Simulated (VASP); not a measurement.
# Y (an interface model) in VASP: settings compared, part 2 of 2

VASP 6.6.1.

### Step 3. Single point, PBE+D3(BJ)

INCAR

```
SYSTEM = Y
ALGO = Normal ; EDIFF = 1E-6
ENCUT = 520 ; GGA = PE
ISIF = 2 ; ISMEAR = 1
IVDW = 12 ; KPAR = 2
LASPH = .TRUE. ; LCHARG = .FALSE.
LREAL = .FALSE. ; LWAVE = .FALSE.
NBANDS = 54 ; NELM = 80
PREC = Accurate ; SIGMA = 0.1
```

KPOINTS

```
k-points
0
G
  15 15 4
  0 0 0
```

POSCAR

```
Y                                       
1.0
    3.6446646000      0.0000000000      0.0000000000
   -1.8223323000      3.1563721800      0.0000000000
    0.0000000000      0.0000000000     22.8225599899
  Y             
     8
Direct
     0.0000000000000000    0.0000000000000000    0.0004779444444744
     0.3333330000000032    0.6666669999999968    0.1250000000000000
     0.0000000000000000    0.0000000000000000    0.2495220555555255
     0.3333330000000032    0.6666669999999968    0.3750000000000000
     0.6666669999999968    0.3333330000000032    0.5004779444444745
     0.3333330000000032    0.6666669999999968    0.6250000000000000
     0.6666669999999968    0.3333330000000032    0.7495220555555255
     0.3333330000000032    0.6666669999999968    0.8750000000000000
```

Potentials or basis: VASP PAW PBE potentials, release 64 (Y_sv).

Command:

```bash
> cat potpaw_PBE.64/Y_sv/POTCAR > POTCAR
> mpirun -np 2 vasp_std > vasp.out
```

OUTCAR:

```text
SYSTEM = Y
   EDIFF = 1E-6
   ENCUT = 520
   GGA = PE
   ISIF = 2
   ISMEAR = 1
   IVDW = 12
   LASPH = .TRUE.
   LREAL = .FALSE.
   NELM = 80
   PREC = Accurate
 IVDW          = 12

 ion  position               nearest neighbor table
   1  0.000  0.000  0.000-   2 3.54   2 3.54   2 3.54   8 3.55   8 3.55   8 3.55
   2  0.333  0.667  0.125-   1 3.54   3 3.54   1 3.54   3 3.54   1 3.54   3 3.54
   3  0.000  0.000  0.250-   2 3.54   2 3.54   2 3.54   4 3.55   4 3.55   4 3.55
   4  0.333  0.667  0.375-   3 3.55   5 3.55   5 3.55   3 3.55   3 3.55   5 3.55
   5  0.667  0.333  0.500-   6 3.54   6 3.54   6 3.54   4 3.55   4 3.55   4 3.55
   6  0.333  0.667  0.625-   5 3.54   7 3.54   5 3.54   7 3.54   5 3.54   7 3.54
   7  0.667  0.333  0.750-   6 3.54   6 3.54   6 3.54   8 3.55   8 3.55   8 3.55
   8  0.333  0.667  0.875-   1 3.55   7 3.55   7 3.55   1 3.55   1 3.55   7 3.55

  LATTYP: Found a hexagonal cell.
 ALAT       =     3.6446646000
 C/A-ratio  =     6.2619095293

  Lattice vectors:

 A1 = (   3.6446646000,   0.0000000000,   0.0000000000)
 A2 = (  -1.8223323000,   3.1563721800,   0.0000000000)
 A3 = (   0.0000000000,   0.0000000000,  22.8225599899)

Analysis of symmetry for initial positions (statically):
=====================================================================
 Subroutine PRICEL returns:
 Original cell was already a primitive cell.

 Routine SETGRP: Setting up the symmetry group for a
 hexagonal supercell.

 Subroutine GETGRP returns: Found 24 space group operations
 (whereof  6 operations were pure point group operations)
 out of a pool of 24 trial point group operations.

The static configuration has the point symmetry C_3v.
 The point group associated with its full space group is D_6h.

Analysis of symmetry for dynamics (positions and initial velocities):
=====================================================================
 Subroutine PRICEL returns:
 Original cell was already a primitive cell.

 Routine SETGRP: Setting up the symmetry group for a
 hexagonal supercell.

[... 143 lines left out ...]
   LHFCALC =     F    Hartree Fock is set to
   AEXX    =    0.0000 exact exchange contribution
   IVDW    =    12    specifies the selected vdW correction
   LEPSILON=     F    determine dielectric tensor
   LRPA    =     F    only Hartree local field effects (RPA)
 non-spin polarized calculation
 Methfessel and Paxton  Order N= 1 SIGMA  =   0.10
  energy-cutoff  :      520.00
  volume of cell :      262.55
 maximum number of plane-waves:      7114
 NGX is ok and might be reduce to    28
   NGX = 13   NGY = 13   NGZ = 85

 number of electron      88.0000004 magnetization

 Free energy of the ion-electron system (eV)
  ---------------------------------------------------
  ext. energy  EPLUGINS =         0.00000000
  ---------------------------------------------------
  free energy    TOTEN  =       -51.42855884 eV

  energy without entropy =      -51.42815232  energy(sigma->0) =      -51.42842333

 E-fermi :   3.0235     XC(G=0):  -9.4286

 val. band max:        3.0231107780   @ k =   0.2667   0.2667   0.5000
 cond. band min:       3.0237969154   @ k =   0.2000  -0.0000   0.2500
 fundamental gap:      0.0006861374
 Fermi energy:         3.0235104800

 k-point     1 :       0.0000    0.0000    0.0000
  band No.  band energies     occupation
      1     -39.6800      2.00000
      2     -39.6766      2.00000
      3     -39.6537      2.00000
      4     -39.6383      2.00000
      5     -39.6359      2.00000
      6     -39.6213      2.00000
[... 1357 lines left out ...]
     53       3.9610     -0.00000
     54       4.0062     -0.00000

 [... further k-points ...]

------------------------ aborting loop because EDIFF is reached ----------------------------------------

 Edisp (eV)   -2.68171

 E8    (eV) :    -1.4142

  FORCE on cell =-STRESS in cart. coord.  units (eV):
  Direction    XX          YY          ZZ          XY          YZ          ZX
  --------------------------------------------------------------------------------------
  -------------------------------------------------------------------------------------
  Total      -3.60946    -3.60946    -2.77744    -0.00000    -0.00000     0.00000
  in kB     -22.02638   -22.02638   -16.94901    -0.00000    -0.00000     0.00000
  external pressure =      -20.33 kB  Pullay stress =        0.00 kB

 VOLUME and BASIS-vectors are now :
 -----------------------------------------------------------------------------
  energy-cutoff  :      520.00
  volume of cell :      262.55
      direct lattice vectors                 reciprocal lattice vectors
     3.644664600  0.000000000  0.000000000     0.274373669  0.158409709  0.000000000
    -1.822332300  3.156372180  0.000000000     0.000000000  0.316819419  0.000000000
     0.000000000  0.000000000 22.822559990     0.000000000  0.000000000  0.043816294

 POSITION                                       TOTAL-FORCE (eV/Angst)
 -----------------------------------------------------------------------------------
      0.00000      0.00000      0.01091        -0.000000      0.000000      0.001083
     -0.00000      2.10425      2.85282         0.000000     -0.000000      0.000000
      0.00000      0.00000      5.69473        -0.000000      0.000000     -0.001083
     -0.00000      2.10425      8.55846        -0.000000      0.000000      0.000000
      1.82233      1.05212     11.42219         0.000000     -0.000000      0.001083
     -0.00000      2.10425     14.26410        -0.000000      0.000000      0.000000
      1.82233      1.05212     17.10601         0.000000     -0.000000     -0.001083
     -0.00000      2.10425     19.96974        -0.000000      0.000000      0.000000
 -----------------------------------------------------------------------------------
    total drift:                                0.002659     -0.001535      0.000000

  FREE ENERGIE OF THE ION-ELECTRON SYSTEM (eV)
  ---------------------------------------------------
  free  energy   TOTEN  =       -54.1102680530 eV

  energy  without entropy=      -54.1098615345  energy(sigma->0) =      -54.11013255
```

stdout:

```text
POSCAR found type information on POSCAR Y
 POSCAR found :  1 types and       8 ions
 scaLAPACK will be used
 LDA part: xc-table for (Slater+PW92), standard interpolation
 POSCAR, INCAR and KPOINTS ok, starting setup
 FFT: planning ... GRIDC
 FFT: planning ... GRID_SOFT
 FFT: planning ... GRID
 WAVECAR not read
 entering main loop
```

Wall time 9.3 min (2 MPI ranks of Intel Xeon 6975P-C (Granite Rapids), shared host); peak memory 0.9 GiB.

Results:

```yaml
Free_energy: -54.1103 eV
Pressure: -2.0 GPa
Band_gap_on_the_k_mesh: none (metal or under the smearing width)
Dispersion_energy_per_atom: -0.335 eV
```

Stress tensor (GPa, compression positive):
```
-2.20  0.00  0.00
 0.00 -2.20  0.00
 0.00  0.00 -1.69
```

### Step 4. Single point, PBE

INCAR

```
SYSTEM = Y
ALGO = Normal ; EDIFF = 1E-6
ENCUT = 520 ; GGA = PE
ISIF = 2 ; ISMEAR = 0
KPAR = 2 ; LASPH = .TRUE.
LCHARG = .FALSE. ; LREAL = .FALSE.
LWAVE = .FALSE. ; NBANDS = 54
NELM = 80 ; PREC = Accurate
SIGMA = 0.6
```

KPOINTS is that of step 3.

POSCAR is that of step 3.

Command:

```bash
> cat potpaw_PBE.64/Y_sv/POTCAR > POTCAR
> mpirun -np 2 vasp_std > vasp.out
```

It took 10 min on 2 MPI ranks of Intel Xeon 6975P-C (Granite Rapids), shared host; peak memory 0.91 GiB.

It converged, with:

* Free energy: -52.6317 eV
* Pressure: 0.4 GPa
* Largest force: 0.018 eV/Å
* Band gap on the k mesh: none (metal or under the smearing width)

Forces on the atoms (eV/Å):
```
Y    0.000  0.000  0.018
Y    0.000  0.000  0.000
Y    0.000  0.000 -0.018
Y    0.000  0.000  0.000
Y    0.000  0.000  0.018
Y    0.000  0.000  0.000
Y    0.000  0.000 -0.018
Y    0.000  0.000  0.000
```

Stress tensor (GPa, compression positive):
```
0.09 0.00 0.00
0.00 0.09 0.00
0.00 0.00 1.14
```

Levels at points of the mesh, in eV from the Fermi level:
```
           k point  band 42  band 43  band 44  band 45  band 46  band 47
(0.00, 0.00, 0.00)     0.69     0.86     0.93     0.95     1.56     1.56
(0.00, 0.00, 0.50)     0.69     0.80     0.80     1.29     1.29     1.60
```

### Step 5. Relaxation of cell and atoms, PBE

This run uses another cell than the first one, of 32.73 Å³/atom, 0.997 times its volume.

INCAR

```
ALGO = Normal
EDIFF = 1E-6
EDIFFG = -0.01
ENCUT = 520
GGA = PE
IBRION = 2
ISIF = 3
ISMEAR = 1
KPAR = 2
LASPH = True
LATTICE_CONSTRAINTS = .FALSE. .FALSE. .TRUE.
LCHARG = False
LREAL = False
LWAVE = False
NELM = 120
NSW = 90
PREC = Accurate
SIGMA = 0.1
```

KPOINTS

```
k-points
0
Gamma
  15 15 4
```

POSCAR

```
Y
1.0
    3.6447193500      0.0000000000      0.0000000000
   -1.8223596800      3.1564196000      0.0000000000
    0.0000000000      0.0000000000     22.7592475200
Y
8
Direct
    0.0000000000      0.0000000000      0.0000000000
    0.3333330000      0.6666670000      0.1250000000
    0.0000000000      0.0000000000      0.2500000000
    0.3333330000      0.6666670000      0.3750000000
    0.6666670000      0.3333330000      0.5000000000
    0.3333330000      0.6666670000      0.6250000000
    0.6666670000      0.3333330000      0.7500000000
    0.3333330000      0.6666670000      0.8750000000
```

Command:

```bash
> cat potpaw_PBE.64/Y_sv/POTCAR > POTCAR
> mpirun -np 2 vasp_std > vasp.out
```

Wall time 48 min (2 MPI ranks of AMD EPYC 7R13 (Zen 3), shared host); peak memory 0.94 GiB.

The run converged. Its results:

```
Free energy                            : -51.4285 eV
Relaxed volume                         : 32.81 Å³/atom
Relaxed cell                           : a = 3.645 Å, b = 3.645 Å, c = 22.819 Å, α = 90.00°, β = 90.00°, γ = 120.00°
Space group after relaxing (to 0.05 Å) : P6_3/mmc (No. 194)
Energy gained by relaxing              : 0.2 meV/atom
Ionic steps                            : 5
Pressure after relaxing                : -0.3 GPa
Band gap on the k mesh                 : none (metal or under the smearing width)
```

Stress tensor (GPa, compression positive):
```
-0.53  0.00  0.00
 0.00 -0.53  0.00
 0.00  0.00  0.01
```

The path:
```tsv
step	energy change (eV)	largest force (eV/Å)	pressure (GPa)	volume (Å³)
1	0.0000	0.0435	-0.25	261.83
2	-0.0008	0.0353	-0.34	262.39
3	-0.0009	0.0305	-0.39	262.74
4	-0.0012	0.0216	-0.38	262.67
5	-0.0014	0.0020	-0.35	262.51
```

Final structure:
```
Y
1.0
     3.64472    0.00000    0.00000
    -1.82236    3.15642    0.00000
     0.00000    0.00000   22.81860
Y
8
Cartesian
  0.0000 0.0000 0.0105
  0.0000 2.1043 2.8523
  0.0000 0.0000 5.6942
  0.0000 2.1043 8.5570
  1.8224 1.0521 11.4198
  0.0000 2.1043 14.2616
  1.8224 1.0521 17.1035
  0.0000 2.1043 19.9663
```

Levels at points of the mesh, in eV from the Fermi level:
```
           k point  band 41  band 42  band 43  band 44  band 45  band 46  band 47  band 48
(0.00, 0.00, 0.00)     0.62     0.70     0.86     0.94     0.95     1.55     1.55     1.58
(0.00, 0.00, 0.50)     0.68     0.68     0.80     0.80     1.29     1.29     1.59     1.59
```

### Step 6. Single point, PBE

INCAR

```
SYSTEM = Y
PREC = Accurate
ENCUT = 520
EDIFF = 1E-6
ISMEAR = 1
SIGMA = 0.1
LREAL = .FALSE.
LASPH = .TRUE.
NELM = 60
ALGO = Normal
ISIF = 2
LWAVE = .FALSE.
LCHARG = .FALSE.
GGA = PE
NBANDS = 54
KPAR = 2
```

KPOINTS

```
regular mesh
0
G
  15 15 4
  0 0 0
```

POSCAR

```
Y                                       
1.0
    3.6447193500      0.0000000000      0.0000000000
   -1.8223596800      3.1564196000      0.0000000000
    0.0000000000      0.0000000000     22.8185979305
  Y             
     8
Direct
     0.0000000000000000    0.0000000000000000    0.0004589918776446
     0.3333330000000032    0.6666669999999968    0.1250000000000000
     0.0000000000000000    0.0000000000000000    0.2495410081223554
     0.3333330000000032    0.6666669999999968    0.3750000000000000
     0.6666669999999968    0.3333330000000032    0.5004589918776446
     0.3333330000000032    0.6666669999999968    0.6250000000000000
     0.6666669999999968    0.3333330000000032    0.7495410081223554
     0.3333330000000032    0.6666669999999968    0.8750000000000000
```

Potentials or basis: VASP PAW PBE potentials, release 64 (Y_sv).

Command:

```bash
> cat potpaw_PBE.64/Y_sv/POTCAR > POTCAR
> mpirun -np 2 vasp_std > vasp.out
```

It took 14 min on 2 MPI ranks of AMD EPYC 7R13 (Zen 3), shared host; peak memory 0.91 GiB.

It converged, with:

| Property | Result |
| --- | --- |
| Free energy | -51.4285 eV |
| Pressure | -0.3 GPa |
| Band gap on the k mesh | none (metal or under the smearing width) |

Forces on the atoms (eV/Å):
```
Y    0.000  0.000  0.002
Y    0.000  0.000  0.000
Y    0.000  0.000 -0.002
Y    0.000  0.000  0.000
Y    0.000  0.000  0.002
Y    0.000  0.000  0.000
Y    0.000  0.000 -0.002
Y    0.000  0.000  0.000
```

Stress tensor (GPa, compression positive):
```
-0.52  0.00  0.00
 0.00 -0.52  0.00
 0.00  0.00  0.01
```

Levels at points of the mesh, in eV from the Fermi level:
```
           k point  band 40  band 41  band 42  band 43  band 44  band 45  band 46  band 47  band 48  band 49
(0.00, 0.00, 0.00)    -1.87     0.62     0.70     0.86     0.94     0.95     1.55     1.55     1.58     1.58
(0.00, 0.00, 0.50)    -1.94     0.68     0.68     0.80     0.80     1.29     1.29     1.59     1.59     1.59
```

### Step 7. Summary

| task | level | cell | k mesh | smearing | mesh quality | gap on the mesh (eV) | pressure (GPa) | largest force (eV/Å) |
| --- | --- | --- | --- | --- | --- | --- | --- | --- |
| single point | PBE | P6_3/mmc, 32.82 Å³/atom | 5 × 5 × 1 | methfessel-paxton 0.1 eV | coarse | none | -0.3 | 0.07 |
| single point | PBE+D3(BJ) | P6_3/mmc, 32.82 Å³/atom | 15 × 15 × 4 | methfessel-paxton 0.1 eV | not flagged | none | -2.0 | - |
| single point | PBE | P6_3/mmc, 32.82 Å³/atom | 15 × 15 × 4 | gaussian 0.6 eV | not flagged | none | 0.4 | 0.02 |
| relaxation of cell and atoms | PBE | relaxed | 15 × 15 × 4 | methfessel-paxton 0.1 eV | not flagged | none | -0.3 | - |
| single point | PBE | P6_3/mmc, 32.81 Å³/atom | 15 × 15 × 4 | methfessel-paxton 0.1 eV | not flagged | none | -0.3 | - |

Alike in all rows: potentials or basis VASP PAW PBE potentials, release 64 (Y_sv); no spin polarisation; cutoff (eV) 520.

Caveats: some runs use coarse meshes.

Absolute energies hang on the potentials; compare differences alone.
